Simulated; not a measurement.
input.yaml

```yaml
crystal:
  lattice:
    - [0.0, 2.5506290094, 2.5506290094]
    - [2.5506290094, 0.0, 2.5506290094]
    - [2.5506290094, 2.5506290094, 0.0]
  atoms:
    - { symbol: Pb, position: [0.0, 0.0, 0.0] }
hamiltonian:
  xc: rpbe
  pseudopotentials:
    kind: paw
    paw:
      Pb: "pseudopotentials/Pb.paw"
basis:
  ecutwfc: 420
  fft_grid_basis: typed
kpoints:
  mp_grid: { grid: [17, 17, 17], shift: [0, 0, 0] }
magnetization:
  spin_polarized: false
scf:
  occupations: { method: fermi_dirac, width: 0.1 }
```

and its output:

```
Engine: dft, aarch64-unknown-linux-gnu
Pseudopotentials: kind: paw
Pseudopotential: Pb, paw, valence charge 14, recommended cutoff 420 eV (normal) 
Functional definition: RPBE
  parameter kappa = 0.804
  parameter beta = 0.06672455060314922
  exchange = rpbe_x(kappa = kappa, mu = beta*pi^2/3)
  correlation = pbe_c(beta = beta)
Crystal: 1 atoms, lattice volume = 33.187 Å³
Basis set: ecut = 420 eV, 645 PW (Γ)
Bands: 11, of which v1, the nominal top of the filled ones, is band 7 counted from 1 (6 counted from 0)
Symmetry: 48 space group operations
Space group: Fm-3m (ITA 225), of the structure as read, at distance tolerance 3.2e-5 Å
k-points: 165 of 4913
Non-local potential: Pb, projectors of the file, l = 0: 2, l = 1: 2, l = 2: 2, l = 3: 2
PAW form: soft (Blöchl's): semilocal exchange-correlation on the pseudo side does not see the compensation charge
PAW frozen core: Pb, regenerated for the run's functional, and the local potential with it (the file was generated under x = pbe(κ = 0.804, μ = 0.2195149727645171), c = pbe(β = 0.06672455060314922))
PAW one-centre angular grid: Pb, 590 points (default); XC on 64 Gauss nodes
Initial density: superposition of atomic densities (neutral atoms: chi_scale 0, normalization atom), corrected by the library's trained network
Initial wavefunctions: pseudopotential atomic-orbital guess
Functional: x = rpbe, c = pbe(β = 0.06672455060314922)
SCF iter   1: F=—  HF=-11921.675872 eV  |F-HF|=—  |Δ(HF+E_count)|=         —  Δρ=1.96e-3  dr2=1.19e-3  ethr=1.77e-3  ⟨swp⟩=5.5  Hψ=11750  notcnv=0
SCF iter   2: F=—  HF=-11921.674976 eV  |F-HF|=—  |Δ(HF+E_count)|=   8.95e-4  Δρ=7.27e-4  dr2=1.73e-4  ethr=8.48e-6  ⟨swp⟩=2.0  Hψ=4050  notcnv=0
SCF iter   3: F=—  HF=-11921.674952 eV  |F-HF|=—  |Δ(HF+E_count)|=   2.44e-5  Δρ=1.36e-4  dr2=3.45e-6  ethr=1.23e-6  ⟨swp⟩=2.1  Hψ=2915  notcnv=0
SCF iter   4: F=—  HF=-11921.674962 eV  |F-HF|=—  |Δ(HF+E_count)|=   1.01e-5  Δρ=6.19e-5  dr2=9.72e-7  ethr=2.47e-8  ⟨swp⟩=2.0  Hψ=2962  notcnv=0
iter 5 did not close the SCF: its close was put off for the readings that it lacked (scf_convergence_deferred on its scf_iter line)
SCF iter   5: F=-11921.674962 eV  HF=-11921.674962 eV  |F-HF|=9.49e-9  |Δ(HF+E_count)|=   2.89e-7  Δρ=5.42e-6  dr2=7.00e-9  ethr=6.94e-9  ⟨swp⟩=2.0  Hψ=2862  notcnv=0
SCF iter   6: F=-11921.674962 eV  HF=-11921.674962 eV  |F-HF|=3.27e-11  |Δ(HF+E_count)|=   1.06e-8  Δρ=4.58e-7  dr2=2.71e-11  ethr=5.00e-11  ⟨swp⟩=1.0  Hψ=4622  notcnv=0
SCF 1 converged in 6 iterations: F = -11921.674962 eV  dr2 = 2.71e-11
SCF converged after 6 iterations
Free energy (F): -11921.674962 eV
Harris-Foulkes:  -11921.674962 eV  (|F-HF|=3.27e-11)
Internal energy: -11921.656237 eV  (E = F + TS)
E sigma→0 (E₀):  -11921.665600 eV
Entropy (-TS):   -0.018724 eV (-18.724 meV/atom)
Fermi energy:    9.831497 eV
--- Per-component energies (eV) ---
  E_band       = -52.590309
  E_kinetic    = 287.742334
  E_local      = -1074.698229  (includes V_loc(G=0)·N_el)
  E_nonlocal   = 349.305874
  E_hartree    = 425.467182
  E_xc         = -220.671264
  E_vxc        = -131.555227  (∫ρ·V_xc dr)
  E_paw        = -10420.566052  (= ΣΔE_a)
  E_vpaw       = -334.319619  (= ΣTr[D̂ρ^β])
  E_aug_tail   = 0.000058  (compensation charges beyond the density's cutoff)
  E_ewald      = -1268.314216
  E_core_change = 0.078076  (= ΣΔE_core)
  E_smearing   = -0.018724  (= −TS)
  E_closure    = -0.000000  (closes the sum)
  Σ components = -11921.674962   (vs F -11921.674962, Δ=0.00e0)
```

Cost: a run of the calculation behind this took 1.4 s of wall time on 4 threads (processor not recorded). The program was a development build.
